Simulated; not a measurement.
# CuF2, rutile type: two electronic states of one cell

Aim: solve CuF2, rutile type (a known structure type filled with other elements, at an estimated volume) from each of its saved states, at one geometry and mesh, and see which is lowest and how they differ.

Computed, not measured: unnamed code, DFT, r2SCAN, plane waves, PAW.

## 1. The cell

It takes space group P4_2/mnm (No. 136, tetragonal). Conventional cell: a = 4.694 Å, b = 4.694 Å, c = 3.085 Å, α = 90.00°, β = 90.00°, γ = 90.00°. Around Cu (site symmetry mmm) lie 6 F at 2.02 Å. F (site symmetry m2m) has 3 Cu at 2.02 Å as nearest neighbours.

Structure file:

```
Cu F
1.0
     4.69375    0.00000    0.00000
     0.00000    4.69375    0.00000
     0.00000    0.00000    3.08544
Cu F
2 4
Cartesian
  0.0000 0.0000 0.0000
  2.3469 2.3469 1.5427
  1.4269 1.4269 0.0000
  3.2668 3.2668 0.0000
  3.7738 0.9200 1.5427
  0.9200 3.7738 1.5427
```

The states: A, Cu1 up, Cu2 down (collinear spin); B, Cu1 up, Cu2 up (collinear spin). Each run reads its own saved solution as saved_state.

## 2. State A: the run

Input file input.yaml:

```yaml
crystal:
  lattice:
    - [4.69374716, 0.0, 0.0]
    - [0.0, 4.69374716, 0.0]
    - [0.0, 0.0, 3.08544256]
  atoms:
    - { symbol: Cu, position: [0.0, 0.0, 0.0], spin: 1.0 }
    - { symbol: Cu, position: [0.5, 0.5, 0.5], spin: -1.0 }
    - { symbol: F, position: [0.304, 0.304, 0.0] }
    - { symbol: F, position: [0.696, 0.696, 0.0] }
    - { symbol: F, position: [0.804, 0.196, 0.5] }
    - { symbol: F, position: [0.196, 0.804, 0.5] }
kpoints:
  mp_grid: { grid: [5, 5, 8], shift: [0, 0, 0] }
magnetization:
  spin_polarized: true
scf:
  occupations: { method: fermi_dirac }
  lower_state_search: "off"
  max_iter: 200
hamiltonian:
  pseudopotentials: { kind: paw }
  xc: r2scan
basis:
  ecutwfc: 500
  fft_grid_basis: typed
output:
  forces: true
  stress: true
  eigenvalues: true
  bader: true
  populations: true
  elf: true
  write_potential: true
  volumetric_format: npy
  dos:
    e_range: [-12, 8]
    de: 0.05
    projected: { site_lists: { Cu: [Cu], F: [F] } }
checkpoint:
  read: saved_state
```

What it wrote, shortened:

```text
Warning: RAYON_NUM_THREADS=1 ignored (pool sized by the plan → 1); use --threads N
[...]
Pseudopotentials: kind: paw
Pseudopotential: Cu, paw, valence charge 19, recommended cutoff 500 eV (meta_gga), Cu.paw
Pseudopotential: F, paw, valence charge 7, recommended cutoff 500 eV (meta_gga), F.paw
Functional definition: r2SCAN
[...]
Crystal: 6 atoms, lattice volume = 67.976 Å³
Basis set: ecut = 500 eV, 1715 PW (Γ), exchange–correlation on 144×144×96 points (64 copies of the dense FFT grid, shifted against one another)
Bands: 41, of which v1, the nominal top of the filled ones, is band 33 counted from 1 (32 counted from 0)
Symmetry: 8 space group operations
Space group: Cmmm (ITA 65), of the structure as read, at distance tolerance 4.1e-5 Å
Magnetic group: BNS 136.498 (UNI 1158), of the structure as read, at distance tolerance 4.1e-5 Å
k-points: 45 of 200
[...]
Starting moments: Σ|m| = 2 μB on 2 of 6 sites; this step starts from the density that it was given
[...]
SCF iter   1: F=-16500.381009 eV  HF=-16499.956118 eV  |F-HF|=4.25e-1  |Δ(HF+E_count)|=         —  Δρ=1.15e-2 (↑1.14e-2 ↓1.15e-2)  dr2=1.59e-2  dr2_τ=6.36e-3  dr2_m=2.01e-2  M=0.002 μB ∫|m|=1.741 μB  β_m=0.30  ethr=2.38e-5  ⟨swp⟩=2.0  Hψ=19528  notcnv=0
[...]
spin-set hold released at iteration 10 (site moments contracting): the magnetisation degrees of freedom join the quasi-Newton model from the next iteration; the mixer history was flushed
[...]
Free energy (F): -16500.395931 eV
[...]
E sigma→0 (E₀):  -16500.349707 eV
Entropy (-TS):   -0.092448 eV (-15.408 meV/atom)
Fermi energy:    6.572081 eV
[...]
--- Forces (eV/Å), atoms counted from 1 ---
  atom   1  Cu    -0.00000000    -0.00000000     0.00000000
  atom   2  Cu     0.00000000     0.00000000     0.00000000
  atom   3  F     -0.62964057    -0.62964057     0.00000000
  atom   4  F      0.62964057     0.62964057     0.00000000
  atom   5  F     -0.62959202     0.62959202     0.00000000
  atom   6  F      0.62959202    -0.62959202     0.00000000
[...]
--- Stress (GPa, compression-positive) ---
       -4.776066       0.000318       0.000000
        0.000318      -4.776066       0.000000
        0.000000       0.000000       6.630395
  P = ⅓ Tr σ = -0.9739 GPa (-9.739 kbar)
--- Band table (eV; the first three rows and the last of 90) ---
[...]
--- Löwdin populations: 6 sites ---
  site symbol       q [e]    m [muB]
     0     Cu     17.5787     0.7022
     1     Cu     17.5788    -0.7022
     2      F      7.6418     0.0214
     3      F      7.6418     0.0214
     4      F      7.6418    -0.0214
     5      F      7.6418    -0.0214
  spilling = 0.004174 (of n_electrons = 66.000000)
--- Bader charges: 6 sites ---
  site symbol  charge [e]  shift [e]    m [muB]
     0     Cu      1.4354     0.0048     0.7371
     1     Cu      1.4355     0.0048    -0.7372
     2      F     -0.7177     0.0024     0.0207
     3      F     -0.7177     0.0024     0.0207
     4      F     -0.7177     0.0024    -0.0207
     5      F     -0.7177     0.0024    -0.0207
  estimated error of the sums over rays = 1.9e-4 e
```

Run time: 68 s. Hardware: 1 thread of an x86-64 CPU, shared host; peak memory 0.69 GiB.

## 3. State A: levels and charges

States per cell by energy window, from dos.tsv and pdos.tsv (tetrahedra; eV from the Fermi level):

| from | to | total | up | down | Cu d | F p |
| --- | --- | --- | --- | --- | --- | --- |
| -8.0 | -7.0 | 2.07 | 1.04 | 1.04 | 0.23 | 1.63 |
| -7.0 | -6.0 | 5.75 | 2.88 | 2.88 | 1.16 | 4.37 |
| -6.0 | -5.0 | 7.87 | 3.93 | 3.93 | 1.27 | 6.44 |
| -5.0 | -4.0 | 6.18 | 3.09 | 3.09 | 1.02 | 5.10 |
| -4.0 | -3.0 | 2.27 | 1.13 | 1.13 | 0.26 | 2.00 |
| -3.0 | -2.0 | 11.80 | 5.90 | 5.90 | 9.48 | 2.17 |
| -2.0 | -1.0 | 3.49 | 1.74 | 1.74 | 2.94 | 0.47 |
| -1.0 | 0.0 | 2.58 | 1.29 | 1.29 | 1.88 | 0.65 |
| 0.0 | 1.0 | 2.00 | 1.00 | 1.00 | 1.54 | 0.42 |
| 1.0 | 2.0 | 0.00 | 0.00 | 0.00 | 0.00 | 0.00 |
| 2.0 | 3.0 | 0.00 | 0.00 | 0.00 | 0.00 | 0.00 |
| 3.0 | 4.0 | 0.04 | 0.02 | 0.02 | 0.00 | 0.00 |
| 4.0 | 5.0 | 0.22 | 0.11 | 0.11 | 0.00 | 0.02 |

Gathered by element (positive charge: electrons given up): Löwdin charges also hold the electrons that the projection spills.

| element | atoms | Bader charge (e) | Bader volume (Å³) | Löwdin charge (e) | Bader moment, size (μB) |
| --- | --- | --- | --- | --- | --- |
| Cu | 2 | +1.44 | 8.8 | +1.42 | 0.74 |
| F | 4 | -0.72 | 12.6 | -0.64 | 0.02 |

Löwdin charges rest on a small set of atomic orbitals that misses 0.4 % of the electrons, so they need not add up to the cell's charge and can differ from Bader's even in sign.

The main site moments: Cu1 up, Cu2 down.

## 4. State B: the run

Changes to input.yaml since step 2:

```diff
@@ -7,3 +7,3 @@
     - { symbol: Cu, position: [0.0, 0.0, 0.0], spin: 1.0 }
-    - { symbol: Cu, position: [0.5, 0.5, 0.5], spin: -1.0 }
+    - { symbol: Cu, position: [0.5, 0.5, 0.5], spin: 1.0 }
     - { symbol: F, position: [0.304, 0.304, 0.0] }
@@ -14,2 +14,16 @@
   mp_grid: { grid: [5, 5, 8], shift: [0, 0, 0] }
+  band_path:
+    path:
+      - [0.0, 0.0, 0.0]
+      - [0.0, 0.5, 0.0]
+      - [0.5, 0.5, 0.0]
+      - [0.0, 0.0, 0.0]
+      - [0.0, 0.0, 0.5]
+      - [0.0, 0.5, 0.5]
+      - [0.5, 0.5, 0.5]
+      - [0.0, 0.0, 0.5]
+      - [0.0, 0.5, 0.0]
+      - [0.0, 0.5, 0.5]
+      - [0.5, 0.5, 0.0]
+    npoints: 6
 magnetization:
```

What it wrote, shortened:

```text
Warning: RAYON_NUM_THREADS=1 ignored (pool sized by the plan → 1); use --threads N
[...]
Pseudopotentials: kind: paw
Pseudopotential: Cu, paw, valence charge 19, recommended cutoff 500 eV (meta_gga), Cu.paw
Pseudopotential: F, paw, valence charge 7, recommended cutoff 500 eV (meta_gga), F.paw
Functional definition: r2SCAN
[...]
Crystal: 6 atoms, lattice volume = 67.976 Å³
Basis set: ecut = 500 eV, 1715 PW (Γ), exchange–correlation on 144×144×96 points (64 copies of the dense FFT grid, shifted against one another)
Bands: 41, of which v1, the nominal top of the filled ones, is band 33 counted from 1 (32 counted from 0)
Symmetry: 16 space group operations
Space group: P42/mnm (ITA 136), of the structure as read, at distance tolerance 4.1e-5 Å
Magnetic group: BNS 136.495 (UNI 1155), of the structure as read, at distance tolerance 4.1e-5 Å
k-points: 30 of 200
[...]
  atom   6  F     -0.03501176     0.03501176     0.00000000
[...]
--- Stress (GPa, compression-positive) ---
       -1.268552       0.000000       0.000000
        0.000000      -1.268552       0.000000
        0.000000       0.000000      -1.568322
  P = ⅓ Tr σ = -1.3685 GPa (-13.685 kbar)
--- Band table (eV; the first three rows and the last of 60) ---
[...]
--- Löwdin populations: 6 sites ---
  site symbol       q [e]    m [muB]
     0     Cu     17.6046     0.7235
     1     Cu     17.6046     0.7235
     2      F      7.6308     0.1346
     3      F      7.6308     0.1346
     4      F      7.6308     0.1346
     5      F      7.6308     0.1346
  spilling = 0.004055 (of n_electrons = 66.000000)
--- Bader charges: 6 sites ---
  site symbol  charge [e]  shift [e]    m [muB]
     0     Cu      1.4142     0.0049     0.7738
     1     Cu      1.4142     0.0049     0.7738
     2      F     -0.7071     0.0024     0.1131
     3      F     -0.7071     0.0024     0.1131
     4      F     -0.7071     0.0024     0.1131
     5      F     -0.7071     0.0024     0.1131
  estimated error of the sums over rays = 1.8e-4 e
```

Run time: 50 s. Hardware: 1 thread of an x86-64 CPU, shared host; peak memory 0.66 GiB.

## 5. What state B looks like

States per cell by energy window, from dos.tsv and pdos.tsv (tetrahedra; eV from the Fermi level):

| from | to | total | up | down | Cu d | F p |
| --- | --- | --- | --- | --- | --- | --- |
| -8.0 | -7.0 | 2.35 | 1.57 | 0.78 | 0.24 | 1.88 |
| -7.0 | -6.0 | 5.83 | 3.49 | 2.33 | 1.13 | 4.49 |
| -6.0 | -5.0 | 7.90 | 3.38 | 4.51 | 1.12 | 6.63 |
| -5.0 | -4.0 | 6.27 | 3.08 | 3.19 | 0.80 | 5.43 |
| -4.0 | -3.0 | 1.67 | 0.48 | 1.18 | 0.09 | 1.57 |
| -3.0 | -2.0 | 11.26 | 7.33 | 3.93 | 9.93 | 1.21 |
| -2.0 | -1.0 | 4.69 | 2.63 | 2.06 | 3.32 | 1.30 |
| -1.0 | 0.0 | 1.87 | 0.02 | 1.85 | 1.58 | 0.22 |
| 0.0 | 1.0 | 2.15 | 0.00 | 2.15 | 1.59 | 0.53 |
| 1.0 | 2.0 | 0.00 | 0.00 | 0.00 | 0.00 | 0.00 |
| 2.0 | 3.0 | 0.00 | 0.00 | 0.00 | 0.00 | 0.00 |
| 3.0 | 4.0 | 0.05 | 0.03 | 0.02 | 0.00 | 0.00 |
| 4.0 | 5.0 | 0.23 | 0.13 | 0.11 | 0.00 | 0.02 |

Gathered by element (positive charge: electrons given up): Löwdin charges also hold the electrons that the projection spills.

| element | atoms | Bader charge (e) | Bader volume (Å³) | Löwdin charge (e) | Bader moment, size (μB) |
| --- | --- | --- | --- | --- | --- |
| Cu | 2 | +1.41 | 8.8 | +1.40 | 0.77 |
| F | 4 | -0.71 | 12.6 | -0.63 | 0.11 |

The Löwdin projection spills 0.4 % of the electrons and depends on the orbitals chosen; where it disagrees with Bader's partition, neither is an observable.

The main site moments: Cu1 up, Cu2 up.

## 6. Results

| state | free energy (meV/atom) | largest site moment (μB) | size of the net moment (μB/cell) | gap (eV) | pressure (GPa) | largest force (eV/Å) | SCF cycles |
| --- | --- | --- | --- | --- | --- | --- | --- |
| A | 30.2 | 0.73 | 0.00 | metal | -1.0 | 0.89 | 17 |
| B | 0.0 | 0.77 | 2.00 | half-metal | -1.4 | 0.05 | 8 |

**Reading.** State B wins by 30.2 meV per atom over A. They differ in kind: A is a metal, B is a half-metal. Every run converged, so convergence alone does not show that a state is the lowest.

Caveats: a 3d oxide or halide that comes out metallic without a U or exact exchange, which may be an insulator in nature.
